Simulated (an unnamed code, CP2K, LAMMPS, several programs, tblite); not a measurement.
Energy against volume for Zn2TeS as one 4-atom ordering (P3m1) on the wurtzite lattice, at fixed shape and fractional coordinates, computed by several methods (PBE and r2SCAN, where shown, with plane waves in the unnamed code); the cell shown is that of r2SCAN. With free coordinates or axes held, a curve is too stiff, and on another method's shape its minimum isn't the method's own volume. It is trigonal, P3m1 (No. 156); a = 4.070 Å, c = 6.685 Å in the conventional setting, 23.97 Å³ an atom. S has 4 Zn at 2.33–2.44 Å; Te has 4 Zn at 2.58–2.64 Å; Zn has 1 S at 2.33 Å and 3 Te at 2.58 Å; Zn has 3 S at 2.44 Å and 1 Te at 2.64 Å. Note: simulated data, non-magnetic, for a generated structure that need not be the stable one. Energies count from each curve's lowest point; fits are third-order Birch-Murnaghan.

Space group P3m1 (No. 156). a = 4.070 Å, b = 4.070 Å, c = 6.685 Å, α = 90.00°, β = 90.00°, γ = 120.00°

| atom | site | symmetry | x | y | z |
| --- | --- | --- | --- | --- | --- |
| S | 1c | 3m. | 0.6667 | 0.3333 | 0.0013 |
| Te | 1b | 3m. | 0.3333 | 0.6667 | 0.4956 |
| Zn | 1c | 3m. | 0.6667 | 0.3333 | 0.6532 |
| Zn | 1b | 3m. | 0.3333 | 0.6667 | 0.1000 |

PBE/SZV (CP2K), on the shape of the cell shown:
```
V (Å³/atom)  E (meV/atom)
     21.095        143.82
     22.533         44.73
     23.972          1.06
     25.410          0.00
     26.848         30.44
```
V₀ = 24.73 Å³ an atom and B₀ = 69 GPa.

GFN1-xTB (tblite), on the shape of the cell shown, as a cluster of 72 atoms at the zone centre:

| V (Å³/atom) | E (meV/atom) |
| --- | --- |
| 21.095 | 274.83 |
| 22.533 | 133.38 |
| 23.972 | 50.62 |
| 25.410 | 9.86 |
| 26.848 | 0.00 |

This method gives a far smaller gap than DFT in a full basis, or none.
The lowest point is an end point, so the minimum isn't bracketed.

CdTeZnSeHgS0.sw (LAMMPS), on the shape of its own relaxed cell:
```tsv
V (Å³/atom)	E (meV/atom)
22.821	31.08
23.550	7.21
24.278	0.00
25.006	6.23
25.735	23.24
```
V₀ = 24.28 Å³ an atom and B₀ = 98 GPa.

GFN2-xTB (tblite), on the shape of the cell shown, as a cluster of 72 atoms at the zone centre:
```
V (Å³/atom)  E (meV/atom)
     21.095        252.05
     22.533        128.75
     23.972         53.40
     25.410         13.48
     26.848          0.00
```
The lowest point is an end point, so the minimum isn't bracketed.

PBE, on the shape of its own relaxed cell:
```tsv
V (Å³/atom)	E (meV/atom)
23.225	17.08
23.967	4.12
24.708	0.00
25.449	3.35
26.190	13.02
```
V₀ = 24.73 Å³ an atom and B₀ = 54 GPa.

No spin-orbit coupling is included; it can move band edges with weight on the heavy atoms by tenths of an eV.

Wall-clock times: PBE single point in the unnamed code (5 runs, 4 atoms), 2.8 to 3.2 s each on 2 threads. They ran on Arm Neoverse V2. The hosts were shared, so the times are rough. The unnamed code was a development build.
